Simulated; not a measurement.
Pb, simple cubic: geometry optimisation

These are results of DFT, PBEsol, plane waves (420 eV) with PAW, scalar-relativistic, not measurements. The PAW files were generated under PBE, with cores re-solved for the functional.

k-point mesh 10×10×10, Fermi-Dirac smearing 0.1 eV, no spin polarisation. Cell and atoms relax.

Starting structure:

```cif
data_structure
_symmetry_space_group_name_H-M 'P 1'
_symmetry_Int_Tables_number 1
_cell_length_a 3.1997
_cell_length_b 3.1997
_cell_length_c 3.1997
_cell_angle_alpha 90.000
_cell_angle_beta 90.000
_cell_angle_gamma 90.000
_cell_volume 32.76
loop_
_atom_site_label
_atom_site_type_symbol
_atom_site_fract_x
_atom_site_fract_y
_atom_site_fract_z
_atom_site_occupancy
Pb1 Pb 0.00000 0.00000 0.00000 1
```

Q: The pressure at the start is -0.7 GPa. By how much does the volume change?

A: From 32.76 to 32.18 Å³ per atom, -1.8 %. The final cell has a = 3.181 Å.

Q: How much energy does the relaxation gain?

A: 1.3 meV per atom.

Path of the relaxation (the plane waves are chosen anew near the end, which can shift the energy a little):

| step | E − E(final) (meV/atom) | V (Å³/atom) | P (GPa) | max force (eV/Å) |
| --- | --- | --- | --- | --- |
| 0 | 1.33 | 32.758 | -0.73 | 0.000 |
| 1 | -0.06 | 32.123 | 0.07 | 0.000 |
| 2 | -0.06 | 32.181 | 0.00 | 0.000 |
| 3 | 0.00 | 32.181 | 0.00 | 0.000 |

Timing: the PBEsol relaxation behind this took 2.9 s of wall time on 2 threads of Arm Neoverse V2. The host was shared, so the time is rough. The program was a development build.
